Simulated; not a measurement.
Input

```yaml
crystal:
  lattice:
    - [2.4857737871, 0.0, 0.0]
    - [-1.2428868935, 2.1527432477, 0.0]
    - [0.0, 0.0, 8.0309848956]
  atoms:
    - { symbol: Mn, position: [1.0, 0.0, 0.0], spin: 0.442 }
    - { symbol: Mn, position: [1.0, 0.0, 0.5], spin: 0.442 }
    - { symbol: Mn, position: [0.3333333333, 0.6666666667, 0.25], spin: -0.393 }
    - { symbol: Mn, position: [0.6666666667, 0.3333333333, 0.75], spin: -0.393 }
hamiltonian:
  xc: pbe
  pseudopotentials:
    kind: paw
    paw:
      Mn: "pseudopotentials/Mn.paw"
basis:
  ecutwfc: 420
  fft_grid_basis: typed
kpoints:
  mp_grid: { grid: [19, 19, 5], shift: [0, 0, 0] }
magnetization:
  spin_polarized: true
scf:
  occupations: { method: fermi_dirac, width: 0.05 }
```

Output

```
Engine: dft, x86_64-unknown-linux-gnu
Pseudopotentials: kind: paw
Pseudopotential: Mn, paw, valence charge 15, recommended cutoff 420 eV (normal) 
Functional definition: PBE
  parameter kappa = 0.804
  parameter beta = 0.06672455060314922
  exchange = pbe_x(kappa = kappa, mu = beta*pi^2/3)
  correlation = pbe_c(beta = beta)
Crystal: 4 atoms, lattice volume = 42.976 Å³
Basis set: ecut = 420 eV, 813 PW (Γ)
Bands: 38, of which v1, the nominal top of the filled ones, is band 30 counted from 1 (29 counted from 0)
Symmetry: 24 space group operations
Space group: P63/mmc (ITA 194), of the structure as read, at distance tolerance 3.5e-5 Å
Magnetic group: BNS 194.263 (UNI 1493), of the structure as read, at distance tolerance 3.5e-5 Å
k-points: 120 of 1805
Non-local potential: Mn, projectors of the file, l = 0: 3, l = 1: 2, l = 2: 3, l = 3: 1
PAW form: soft (Blöchl's): semilocal exchange-correlation on the pseudo side does not see the compensation charge
PAW one-centre angular grid: Mn, 590 points (default); XC on 64 Gauss nodes
Initial density: superposition of atomic densities (chi_scale 0.1, normalization cell)
Starting moments: Σ|m| = 1.67 μB on 4 of 4 sites
Initial wavefunctions: pseudopotential atomic-orbital guess
Functional: x = pbe(κ = 0.804, μ = 0.2195149727645171), c = pbe(β = 0.06672455060314922)
SCF iter   1: F=—  HF=-15596.244900 eV  |F-HF|=—  |Δ(HF+E_count)|=         —  Δρ=8.32e-2 (↑8.32e-2 ↓8.23e-2)  dr2=7.17e0  dr2_m=3.70e-1  M=0.076 μB ∫|m|=0.481 μB  β_m=0.30  ethr=3.10e-3  ⟨swp⟩=3.8  Hψ=27982  notcnv=0
Mixer restart at iter 1: flushing history
SCF iter   2: F=—  HF=-15592.827607 eV  |F-HF|=—  |Δ(HF+E_count)|=    3.42e0  Δρ=3.69e-2 (↑3.69e-2 ↓3.63e-2)  dr2=1.33e0  dr2_m=1.36e-1  M=0.073 μB ∫|m|=0.580 μB  β_m=0.40  ethr=3.10e-3  ⟨swp⟩=3.4  Hψ=18510  notcnv=0  defer=249
SCF iter   3: F=—  HF=-15593.882545 eV  |F-HF|=—  |Δ(HF+E_count)|=    1.05e0  Δρ=1.10e-2 (↑8.87e-3 ↓1.10e-2)  dr2=3.72e-2  dr2_m=1.10e-2  M=0.063 μB ∫|m|=0.690 μB  β_m=0.60  ethr=2.21e-3  ⟨swp⟩=2.1  Hψ=13919  notcnv=0  defer=251
SCF iter   4: F=—  HF=-15595.011246 eV  |F-HF|=—  |Δ(HF+E_count)|=    1.13e0  Δρ=1.29e-2 (↑1.29e-2 ↓1.18e-2)  dr2=2.87e-1  dr2_m=6.59e-4  M=0.040 μB ∫|m|=0.721 μB  β_m=0.60  ethr=6.20e-5  ⟨swp⟩=3.0  Hψ=21093  notcnv=0  defer=183
SCF iter   5: F=—  HF=-15595.083591 eV  |F-HF|=—  |Δ(HF+E_count)|=   7.23e-2  Δρ=4.48e-3 (↑4.48e-3 ↓4.26e-3)  dr2=2.48e-2  dr2_m=1.09e-4  M=0.063 μB ∫|m|=0.740 μB  β_m=0.68  ethr=6.20e-5  ⟨swp⟩=3.2  Hψ=17910  notcnv=0  defer=177
SCF iter   6: F=—  HF=-15595.160708 eV  |F-HF|=—  |Δ(HF+E_count)|=   7.71e-2  Δρ=1.59e-3 (↑1.59e-3 ↓1.19e-3)  dr2=2.34e-3  dr2_m=1.82e-4  M=0.064 μB ∫|m|=0.766 μB  β_m=0.65  ethr=4.14e-5  ⟨swp⟩=2.1  Hψ=14473  notcnv=0  defer=169
...
SCF iter  16: F=-15595.166556 eV  HF=-15595.166625 eV  |F-HF|=6.85e-5  |Δ(HF+E_count)|=   7.87e-6  Δρ=1.29e-3 (↑9.65e-4 ↓1.29e-3)  dr2=5.11e-5  dr2_m=4.91e-4  M=0.079 μB ∫|m|=1.028 μB  β_m=0.26  ethr=1.12e-9  ⟨swp⟩=3.0  Hψ=20262  notcnv=0  defer=166
SCF iter  17: F=-15595.166783 eV  HF=-15595.166837 eV  |F-HF|=5.41e-5  |Δ(HF+E_count)|=   2.12e-4  Δρ=1.18e-3 (↑1.02e-3 ↓1.18e-3)  dr2=9.80e-6  dr2_m=4.77e-4  M=0.088 μB ∫|m|=1.143 μB  β_m=0.35  ethr=1.12e-9  ⟨swp⟩=3.2  Hψ=22374  notcnv=0  defer=166
SCF iter  18: F=-15595.166960 eV  HF=-15595.167126 eV  |F-HF|=1.67e-4  |Δ(HF+E_count)|=   2.89e-4  Δρ=1.15e-3 (↑5.43e-4 ↓1.15e-3)  dr2=2.04e-4  dr2_m=2.80e-4  M=0.103 μB ∫|m|=1.364 μB  β_m=0.45  ethr=1.12e-9  ⟨swp⟩=4.0  Hψ=27200  notcnv=0  defer=166
SCF iter  19: F=-15595.167091 eV  HF=-15595.167236 eV  |F-HF|=1.45e-4  |Δ(HF+E_count)|=   1.10e-4  Δρ=9.17e-4 (↑9.17e-4 ↓5.24e-4)  dr2=1.67e-4  dr2_m=1.89e-4  M=0.123 μB ∫|m|=1.773 μB  β_m=0.73  ethr=1.12e-9  ⟨swp⟩=4.4  Hψ=29635  notcnv=0  defer=166
SCF iter  20: F=-15595.167187 eV  HF=-15595.167223 eV  |F-HF|=3.60e-5  |Δ(HF+E_count)|=   1.30e-5  Δρ=6.36e-4 (↑6.36e-4 ↓4.73e-4)  dr2=2.21e-5  dr2_m=1.17e-4  M=0.105 μB ∫|m|=1.447 μB  β_m=0.57  ethr=1.12e-9  ⟨swp⟩=4.2  Hψ=28812  notcnv=0  defer=166
SCF iter  21: F=-15595.167261 eV  HF=-15595.167266 eV  |F-HF|=5.66e-6  |Δ(HF+E_count)|=   4.36e-5  Δρ=3.71e-4 (↑3.71e-4 ↓3.40e-4)  dr2=5.09e-7  dr2_m=4.98e-5  M=0.109 μB ∫|m|=1.525 μB  β_m=0.59  ethr=1.12e-9  ⟨swp⟩=3.0  Hψ=20794  notcnv=0  defer=164
SCF iter  22: F=-15595.167285 eV  HF=-15595.167286 eV  |F-HF|=1.47e-6  |Δ(HF+E_count)|=   2.01e-5  Δρ=1.81e-4 (↑1.81e-4 ↓1.56e-4)  dr2=4.56e-7  dr2_m=1.12e-5  M=0.116 μB ∫|m|=1.665 μB  β_m=0.78  ethr=8.48e-10  ⟨swp⟩=3.7  Hψ=25191  notcnv=0  defer=164
SCF iter  23: F=-15595.167289 eV  HF=-15595.167290 eV  |F-HF|=2.70e-7  |Δ(HF+E_count)|=   3.13e-6  Δρ=6.52e-5 (↑6.52e-5 ↓5.09e-5)  dr2=1.62e-7  dr2_m=1.30e-6  M=0.115 μB ∫|m|=1.640 μB  β_m=0.83  ethr=7.61e-10  ⟨swp⟩=2.9  Hψ=18712  notcnv=0  defer=164
SCF iter  24: F=-15595.167290 eV  HF=-15595.167290 eV  |F-HF|=4.08e-8  |Δ(HF+E_count)|=   3.85e-7  Δρ=2.61e-5 (↑2.61e-5 ↓1.86e-5)  dr2=2.64e-8  dr2_m=1.97e-7  M=0.114 μB ∫|m|=1.631 μB  β_m=0.82  ethr=2.70e-10  ⟨swp⟩=2.6  Hψ=17432  notcnv=0  defer=164
SCF iter  25: F=-15595.167290 eV  HF=-15595.167290 eV  |F-HF|=9.95e-9  |Δ(HF+E_count)|=   5.60e-8  Δρ=6.63e-6 (↑3.65e-6 ↓6.63e-6)  dr2=9.32e-9  dr2_m=8.60e-9  M=0.114 μB ∫|m|=1.627 μB  β_m=0.61  ethr=4.40e-11  ⟨swp⟩=2.6  Hψ=17388  notcnv=0  defer=164
SCF iter  26: F=-15595.167290 eV  HF=-15595.167290 eV  |F-HF|=1.44e-10  |Δ(HF+E_count)|=   3.31e-9  Δρ=3.37e-7 (↑3.37e-7 ↓3.32e-7)  dr2=1.71e-10  dr2_m=1.02e-11  M=0.114 μB ∫|m|=1.626 μB  ethr=1.55e-11  ⟨swp⟩=4.3  Hψ=29094  notcnv=0
SCF 1 converged in 26 iterations: F = -15595.167290 eV  dr2 = 1.71e-10
at 7 of the mixer's solves, the last at iteration 18, it left a direction of its history that read negative out of its fit and stepped the other way along it
SCF converged after 26 iterations
Magnetization: 0.1142 μB (30.0571 up, 29.9429 down)
Absolute magnetization: 1.6261 μB (∫|ρ↑−ρ↓|, with the PAW one-centre terms)
Spin contamination: 0.2472 ħ² per cell (⟨S²⟩ above its minimum at these occupations)
Per-site moments (μB) at R_I (Å): [(0.41698652469313285, 1.0180258764706134), (0.41698652469313263, 1.0180258764706134), (-0.361012109557506, 1.0180258764706134), (-0.36101210955750596, 1.0180258764706134)]
Free energy (F): -15595.167290 eV
Harris-Foulkes:  -15595.167290 eV  (|F-HF|=1.44e-10)
Internal energy: -15595.125909 eV  (E = F + TS)
E sigma→0 (E₀):  -15595.146599 eV
Entropy (-TS):   -0.041381 eV (-10.345 meV/atom)
Fermi energy:    20.270778 eV
--- Per-component energies (eV) ---
  E_band       = -628.393233
  E_kinetic    = 1234.278761
  E_local      = -6247.029452  (includes V_loc(G=0)·N_el)
  E_nonlocal   = 945.598169
  E_hartree    = 2601.781570
  E_xc         = -463.462684
  E_vxc        = -593.986496  (∫ρ·V_xc dr)
  E_paw        = -5184.914821  (= ΣΔE_a)
  E_vpaw       = -1170.817556  (= ΣTr[D̂ρ^β])
  E_aug_tail   = -0.000035  (compensation charges beyond the density's cutoff)
  E_ewald      = -8481.377418
  E_smearing   = -0.041381  (= −TS)
  E_closure    = -0.000000  (closes the sum)
  Σ components = -15595.167290   (vs F -15595.167290, Δ=0.00e0)
```

Launched by

```sh
dft run input.yaml --threads 1 --pin off --max-ram 3584MiB --backend cpu --events-out ev --progress --plain --runs-dir out
```

On 1 thread of Intel(R) Xeon(R) Platinum 8259CL CPU @ 2.50GHz (Skylake/Cascade Lake) (shared host) this took about 100 s of wall time and 89 s of CPU time.
